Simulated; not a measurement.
A relaxed cell of BeH2 is given with its symmetry left out. The cell was found from a structure generator's guess, not taken from experiment.

Computed with an electronic-structure code, DFT PBE, scalar-relativistic, plane waves, PAW. Cutoff 420 eV, Γ-centred mesh, Gaussian smearing, no spin polarisation.

```cif
data_structure
_symmetry_space_group_name_H-M 'P 1'
_symmetry_Int_Tables_number 1
_cell_length_a 6.6345
_cell_length_b 6.6345
_cell_length_c 6.6345
_cell_angle_alpha 105.242
_cell_angle_beta 105.242
_cell_angle_gamma 118.308
_cell_volume 220.73
loop_
_atom_site_label
_atom_site_type_symbol
_atom_site_fract_x
_atom_site_fract_y
_atom_site_fract_z
_atom_site_occupancy
Be1 Be 0.99602 0.79660 0.42277 1
Be2 Be 0.37383 0.57324 0.57723 1
Be3 Be 0.84948 0.30969 0.78074 1
Be4 Be 0.52895 0.06874 0.21926 1
Be5 Be 0.42676 0.00398 0.80058 1
Be6 Be 0.20340 0.62617 0.19942 1
Be7 Be 0.69031 0.47105 0.53979 1
Be8 Be 0.93126 0.15052 0.46021 1
H1 H 0.19429 0.95892 0.65488 1
H2 H 0.04108 0.69597 0.23538 1
H3 H 0.76810 0.57924 0.39177 1
H4 H 0.92188 0.93532 0.33000 1
H5 H 0.46059 0.80571 0.76462 1
H6 H 0.30403 0.53941 0.34512 1
H7 H 0.60532 0.59188 0.67000 1
H8 H 0.18748 0.37634 0.60823 1
H9 H 0.62366 0.23190 0.81114 1
H10 H 0.06468 0.39468 0.98657 1
H11 H 0.90615 0.51948 0.72399 1
H12 H 0.81784 0.09385 0.61333 1
H13 H 0.40812 0.07812 0.01343 1
H14 H 0.42076 0.81252 0.18886 1
H15 H 0.48052 0.20451 0.38667 1
H16 H 0.79549 0.18216 0.27601 1
```

Formation energies are uncorrected and refer to the elements' standard structures at the same level (H₂ as a molecule).

(1) Find its symmetry and describe it.

(2) How far does it lie from the elements in energy?

(3) Is it a metal?

Answers

(1) I-4 (No. 82). Conventional cell: a = 8.055 Å, c = 6.803 Å. Be on its first site has 4 H at 1.41–1.43 Å; around Be on its second site lie 4 H at 1.42–1.44 Å; H on its first site has 2 Be at 1.41–1.42 Å; around H on its second site lie 2 Be at 1.42–1.43 Å; 2 more sites not described.

(2) −0.043 eV/atom. It lies below the elements, which doesn't yet make it stable against other compounds or structures.

(3) No, the gap on the 6×6×6 mesh is 5.98 eV.

The last run used a 6×6×6 mesh for its 24-atom cell and Gaussian smearing of 0.02 eV. Kohn–Sham gaps at this level usually fall short of measured ones. With hydrogen, zero-point motion can shift formation energies by some tens of meV/atom. This cell was reached by moving the atoms of another relaxed cell at random and relaxing again, last within the group found; it had no such test of its own.

Wall-clock times with 24 atoms in the input, where recorded: PBE single point, 7.5 s; PBE cell relaxation (2 runs), 22 s to 1.7 min each. They ran on one thread of Arm Neoverse V2. Launch command: `dft run input.yaml --threads 1 --pin off --max-ram 2560MiB --backend cpu --events-out ev --progress --plain --runs-dir out`. The times give a sense of scale, and aren't a controlled comparison. The hosts were shared, and the program was a development build.
